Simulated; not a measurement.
A generator proposed this cell of Al5CrN6.

Space group P-3m1 (No. 164). a = 3.293 Å, b = 3.293 Å, c = 16.132 Å, α = 90.00°, β = 90.00°, γ = 120.00°
```csv
atom,site,symmetry,x,y,z
Al,2d,3m.,0.3333,0.6667,0.8333
Al,2d,3m.,0.6667,0.3333,0.6667
Al,1b,-3m.,0.0000,0.0000,0.5000
Cr,1a,-3m.,0.0000,0.0000,0.0000
N,2c,3m.,0.0000,0.0000,0.7500
N,2d,3m.,0.3333,0.6667,0.5833
N,2d,3m.,0.3333,0.6667,0.0833
```

Theory: DFT PBE, scalar-relativistic, plane waves, PAW. Cutoff 420 eV; k points 6×6×1 on the computed 12-atom cell (Γ-centred); Gaussian smearing, width 0.10 eV; collinear spin from starting moments 0.0 0.0 0.0 0.0 0.0 3.0 0.0 0.0 0.0 0.0 0.0 0.0 μB.

The zero of energy is the elements' standard structures at the same level (N₂ as a molecule); no fitted shifts are applied.

Task: What does a single point on this coarse mesh give?

Result: The pressure is -43.0 GPa (the mean over three directions, positive in compression), the largest force is 0.38 eV/Å, and the energy is −0.28 eV/atom against the elements. The shortest distance is 2.33 Å.

Task: How much does it gain on relaxing, and where does it end?

Result: Relaxing gains about 0.77 eV/atom (the start's value is from the coarse mesh, so the gain is rough) in 15 ionic steps and ends at −1.04 eV/atom on the finer mesh. The symmetry stays P-3m1 (No. 164). The volume per atom shrinks by 32.1 %, from 12.6 to 8.6 Å³. The shortest distance goes from 2.33 Å (Al–N and Cr–N) to 2.03 Å (Al–N). Conventional cell: a = 2.893 Å, c = 14.188 Å. Al on a site of symmetry 3m has 6 N at 2.03–2.04 Å; Cr has 6 N at 2.08 Å; N on its first site has 6 Al at 2.04 Å; 4 more sites not described.

The last run used collinear spin, a 12×12×4 mesh (in the run's order of axes) for its 12-atom cell and Gaussian smearing of 0.10 eV. Another magnetic order may lie lower. The relaxation can't lower the symmetry of the start. A structure relaxed within its symmetry needn't be a true minimum.

Wall times with 12 atoms in the input, where recorded: PBE single point, 20 s; PBE cell relaxation (3 runs), 55 s to 7.5 min each. They ran on one thread of Intel Xeon at 2.5 GHz (Skylake/Cascade Lake). Launch command: `dft run input.yaml --threads 1 --pin off --max-ram 2560MiB --backend cpu --events-out ev --progress --plain --runs-dir out`. The times give a sense of scale, and aren't a controlled comparison. The hosts were shared, and the program was a development build.
